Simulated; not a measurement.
## Surface calculation: fcc Cu (110), 6 layers

The slab is cut from the fcc crystal, the stable phase, as relaxed on PAW files (11.95 Å³/atom), with 16 Å of vacuum and a dipole correction:

```xyz
6
Lattice="2.5665 0.0000 0.0000 0.0000 3.6295 0.0000 0.0000 0.0000 22.4161" Properties=species:S:1:pos:R:3 pbc="T T T"
Cu    0.6416    0.9074    8.0000
Cu    1.9248    2.7221    9.2832
Cu    0.6416    0.9074   10.5664
Cu    1.9248    2.7221   11.8497
Cu    0.6416    0.9074   13.1329
Cu    1.9248    2.7221   14.4161
```

Computed with an electronic-structure code; functional PBE, scalar-relativistic. Settings: a Γ-centred 16×11×1 k mesh, Fermi–Dirac smearing of 0.05 eV, no spin polarisation. Methods: LAPW: all electrons, basis error target 1 meV/atom; PAW: frozen-core files, cutoff 420 eV.

The bulk energy comes from a cell in the slab's orientation on a 16×11×16 mesh. The surface energy is (E(slab) − N·E(bulk))/2A at zero smearing, the mean of both faces; thin slabs carry quantum-size effects.

Problem. As cut, the LAPW slab lies 1.904 eV above 6 atoms of bulk. What surface energy is that?

Solution. Over two faces of 9.31 Å² it is 102.2 meV/Å², and times 16.02 J/m² per eV/Å² that gives γ = 1.637 J/m².

Problem. What do relaxation and the other method give, and what work function comes out?

Solution. 

```csv
method,γ as cut (J/m²),γ relaxed (J/m²),Φ as cut (eV),Φ relaxed (eV)
LAPW,1.637,1.588,4.41,4.44
PAW,1.637,1.587,4.41,4.44
```

Problem. How do the spacings between the planes relax?

Solution. From the bottom face up: d12 -10.6 % of 1.283 Å, d23 +5.0 % of 1.283 Å, d34 -2.8 % of 1.283 Å, d45 +5.0 % of 1.283 Å, d56 -10.6 % of 1.283 Å.

Problem. A 2p core hole is made on one atom of each kind in every 1×1 cell (PAW hole dataset, neutral cell, valence without spin). What does it cost by layer?

Solution. layer 1 936.18 eV, layer 2 936.43 eV, layer 3 936.48 eV. Shifts between layers mean more than the absolute values, and a whole layer of holes screens otherwise than one hole.

Problem. In the relaxed 1×1 cell, replace the outer, then the middle Cu by Zn, which changes a whole layer. What shift does this Z+1 picture give?

Solution. E(outer) − E(middle) = -0.27 eV by LAPW and -0.27 eV by PAW; a positive value puts the surface line at higher binding energy.

Run times: 11 timed runs behind this (inputs of 2 to 6 atoms) took 3.5 s to 4.4 min of wall time each (median 1.7 min), on 2 threads of Intel Xeon Platinum 8488C (Sapphire Rapids). Launch command: `dft run input.yaml --threads 2 --pin off --max-ram 4096MiB --backend cpu --events-out ev --progress --plain --runs-dir out`. The hosts were shared, so the times are rough. The program was a development build.
